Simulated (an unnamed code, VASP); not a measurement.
Cr: VASP beside the unnamed code

File INCAR:

```
SYSTEM = Cr
PREC     = Accurate       ! precision mode
ENCUT    = 520            ! plane-wave cutoff, eV
EDIFF    = 1E-7           ! SCF threshold, eV
ISMEAR   = -1             ! smearing method
SIGMA    = 0.1            ! smearing width, eV
LREAL    = .FALSE.        ! projectors in reciprocal space
LASPH    = .TRUE.         ! aspherical terms in the spheres
NELM     = 100            ! most SCF steps
ALGO     = Normal         ! electronic algorithm
ISIF     = 2              ! what is computed and relaxed
LWAVE    = .FALSE.        ! write WAVECAR
LCHARG   = .TRUE.         ! write CHGCAR
GGA      = RE             ! functional
LELF     = .TRUE.         ! ELF
LVHAR    = .TRUE.       
NBANDS   = 19             ! bands
```

File KPOINTS:

```
regular mesh
0
G
  16 16 8
  0 0 0
```

POSCAR

```
Cr
1.0
    2.5349637386      0.0000000000      0.0000000000
   -1.2674818693      2.1953429953      0.0000000000
    0.0000000000      0.0000000000      4.5277013025
Cr
2
Direct
    0.3333333333      0.6666666667      0.2500000000
    0.6666666667      0.3333333333      0.7500000000
```

Input for the unnamed code:

```yaml
crystal:
  lattice:
    - [2.5349637386, 0.0, 0.0]
    - [-1.2674818693, 2.1953429953, 0.0]
    - [0.0, 0.0, 4.5277013025]
  atoms:
    - { symbol: Cr, position: [0.3333333333, 0.6666666667, 0.25] }
    - { symbol: Cr, position: [0.6666666667, 0.3333333333, 0.75] }
hamiltonian:
  xc: revpbe
  pseudopotentials:
    kind: paw
    paw:
      Cr: "pseudopotentials/Cr.paw"
basis:
  ecutwfc: 420
  fft_grid_basis: typed
kpoints:
  mp_grid: { grid: [16, 16, 8], shift: [0, 0, 0] }
magnetization:
  spin_polarized: false
scf:
  occupations: { method: fermi_dirac, width: 0.1 }
  lower_state_search: "off"
output:
  stress: true
  write_density: true
  write_potential: true
  elf: true
  volumetric_format: npy
```

Alike in both runs: task single point; functional revPBE; k mesh 16 × 16 × 8; occupations fermi-dirac, width 0.1 eV; no spin polarisation.

|  | VASP | unnamed code |
| --- | --- | --- |
| version | VASP 6.6.1 | unnamed code |
| potentials or method | VASP PAW PBE potentials, release 64 (Cr_pv) | plane waves (420 eV) with PAW, scalar-relativistic |
| plane-wave cutoff (eV) | 520 | 420 |
| valence electrons in the cell | 24 | 28 |

The unnamed code gave:

| Property | Result |
| --- | --- |
| pressure (GPa) | -8.1 |
| largest component of the traceless stress (GPa) | 0.55 |

Task: What did VASP give for the same quantities?

Result: Pressure (GPa): -8.4; largest component of the traceless stress (GPa): 0.63.

The two sets of potentials don't hold the same shells in valence.

Caveats: the PAW data sets were made with another functional, which shifts forces and pressure a little (VASP); the run has no spin polarisation. Spin polarisation is off, so any magnetic state and its effect on volume and gap are missing.
